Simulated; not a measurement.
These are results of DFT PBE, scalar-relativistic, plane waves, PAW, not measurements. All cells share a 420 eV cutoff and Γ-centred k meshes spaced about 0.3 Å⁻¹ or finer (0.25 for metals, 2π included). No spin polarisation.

Relaxed forms of TaCl2F:

Cell 1.

Space group C2/m (No. 12). a = 15.058 Å, b = 4.122 Å, c = 6.505 Å, α = 90.00°, β = 104.47°, γ = 90.00°
| atom | site | symmetry | x | y | z |
| --- | --- | --- | --- | --- | --- |
| Ta | 4i | m | 0.0000 | 0.0000 | 0.2076 |
| Cl | 4i | m | 0.1378 | 0.0000 | 0.0797 |
| Cl | 4i | m | 0.1146 | 0.0000 | 0.5663 |
| F | 4i | m | 0.0000 | 0.5000 | 0.2281 |

Cell 2.

Space group C2/m (No. 12). a = 6.175 Å, b = 9.310 Å, c = 6.995 Å, α = 90.00°, β = 104.12°, γ = 90.00°
| atom | site | symmetry | x | y | z |
| --- | --- | --- | --- | --- | --- |
| Ta | 4g | 2 | 0.5000 | 0.3658 | 0.0000 |
| Cl | 8j | 1 | 0.7408 | 0.8269 | 0.2127 |
| F | 4i | m | 0.2211 | 0.0000 | 0.1953 |

Problem. How do gap and energy differ between these forms?

Solution. Gaps on the mesh: 0.69 eV for cell 2, none for cell 1. Lowest in energy is cell 1; cell 2 lies 94 meV/atom higher. The widest gap doesn't belong to the lowest form. Counting Cl or F atoms around Ta (for each partner element, those within 1.25 times its shortest distance or 1.15 times the sum of covalent radii, where it is the nearest in units of that sum or under 1.3): cell 1 (C2/m, 24.4 Å³/atom) has Ta 6; cell 2 (C2/m, 24.4 Å³/atom) has Ta 6.

Gaps are read on each cell's k mesh and can be smaller between its points; Kohn–Sham gaps at this level usually fall short of measured ones, and a small gap can close altogether. Weakly bound directions are ill-defined at this level, which has no dispersion term (C2/m at 24.4 Å³/atom), and this can change margins and order among such cells. Spin–orbit coupling, which can matter for Ta, is left out. With atoms moved at random, cell 1 and cell 2 came back. Some structure types and database cells were kept out of the candidates from the start, so a known form may be missing.

Wall-clock times, where recorded: PBE cell relaxation (2 runs, 8 atoms), 49 s to 16 min each on one thread; PBE phonon run, 45 min on 3 threads. They ran on Arm Neoverse V1. Launch command of the longest: `dft run input.yaml --threads 3 --pin off --max-ram 7680MiB --backend cpu --events-out ev --progress --plain --runs-dir out`. The times give a sense of scale, and aren't a controlled comparison. The hosts were shared, and the program was a development build.
